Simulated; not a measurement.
Wurtzite GaSb, relaxed with r2SCAN in a plane-wave code. The symmetry is P6_3mc (No. 186, hexagonal); a = 4.324 Å, c = 7.120 Å in the conventional setting, 28.82 Å³ an atom. Ga is surrounded by 4 Sb at 2.65–2.66 Å; Sb is surrounded by 4 Ga at 2.65–2.66 Å.

The axes x, y and z are those of this cell:
```xyz
4
Lattice="4.3236 0.0000 0.0000 -2.1618 3.7444 0.0000 0.0000 0.0000 7.1200" Properties=species:S:1:pos:R:3 pbc="T T T"
Ga    0.0000    2.4963    0.0032
Ga    2.1618    1.2481    3.5632
Sb    0.0000    2.4963    2.6668
Sb    2.1618    1.2481    6.2268
```

Unstrained: With r2SCAN the gap is 0.407 eV and direct, at Γ. Meshes: r2SCAN 12×12×4. Strains are changes of length per length. After each strain the atoms were relaxed again with r2SCAN within the symmetry that the strain leaves, so tilts or polar shifts that break it weren't tested; points keep the names that they have in the unstrained zone. Note: simulated data, non-magnetic, for a generated structure that need not be the stable one.

(1) Estimate what uniaxial +5.43 % along x, other directions held does to the gap.

Answers

(1) r2SCAN: the gap goes from 0.407 to 0.062 eV (-0.345 eV); so small a gap is at the limit of these settings; with r2SCAN the top three valence levels at Γ, grouped 2+1 from the top over 198 meV, become 1+1+1 over 126 meV. The r2SCAN energy rises by 25.2 meV an atom.

No spin-orbit coupling is included; it can move band edges with weight on the heavy atoms by tenths of an eV.

The splittings at Γ are without spin-orbit coupling, which regroups them where it is of like size or larger.

Time and hardware: of two timed runs behind this (r2SCAN single point; inputs of 4 atoms), the shorter needed 21 s of wall time and the longer 33 s, on 4 threads of Intel Xeon at 2.5 GHz (Skylake/Cascade Lake), where recorded. Launch command of the longer: `dft run input.yaml --threads 4 --pin off --max-ram 4608MiB --backend cpu --events-out ev --progress --plain --runs-dir out`. Some hosts were shared, and the program was a development build.
